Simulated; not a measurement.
Computed with an electronic-structure code, DFT PBE, scalar-relativistic, plane waves, PAW. All cells share a 420 eV cutoff and Γ-centred k meshes spaced about 0.3 Å⁻¹ or finer (0.25 for metals, 2π included). No spin polarisation.

A search over trial structures of Ca₃As₂ gave this relaxed cell.

```xyz
5
Lattice="4.8101 0.0000 0.0000 -2.4050 4.1656 0.0000 0.0000 0.0000 7.1647" Properties=species:S:1:pos:R:3 pbc="T T T"
Ca    0.0000    0.0000    0.0000
Ca    0.0000    2.7771    4.7322
Ca    2.4050    1.3885    2.4325
As    0.0000    2.7771    1.6274
As    2.4050    1.3885    5.5373
```

**Question.** Is it a true minimum?

**Answer.** As far as tested, yes. The phonons on a 2×2×1 q mesh of the computed 5-atom cell show no imaginary mode. After random moves of the atoms it relaxes back. The optical modes at Γ run from 97 to 217 cm⁻¹ without the long-range field that lifts LO modes in polar insulators, and the highest mode on the mesh lies at 235 cm⁻¹. The cell is of the anti-La2O3 (A sesquioxide) type. Around Ca on a site of symmetry -3m lie 6 As at 3.22 Å and 6 Ca at 3.69 Å; Ca on a site of symmetry 3m is surrounded by 3 As at 2.89 Å, 1 As at 3.10 Å and 6 Ca at 3.61–3.69 Å; around As lie 3 Ca at 2.89 Å and 4 Ca at 3.10–3.22 Å.

Wall-clock times, where recorded: PBE cell relaxation (5 atoms), 12 min on one thread; PBE phonon run, 33 min on 3 threads. They ran on Intel Xeon at 2.5 GHz (Skylake/Cascade Lake). The times give a sense of scale, and aren't a controlled comparison. The hosts were shared, so the times are rough. The program was a development build.
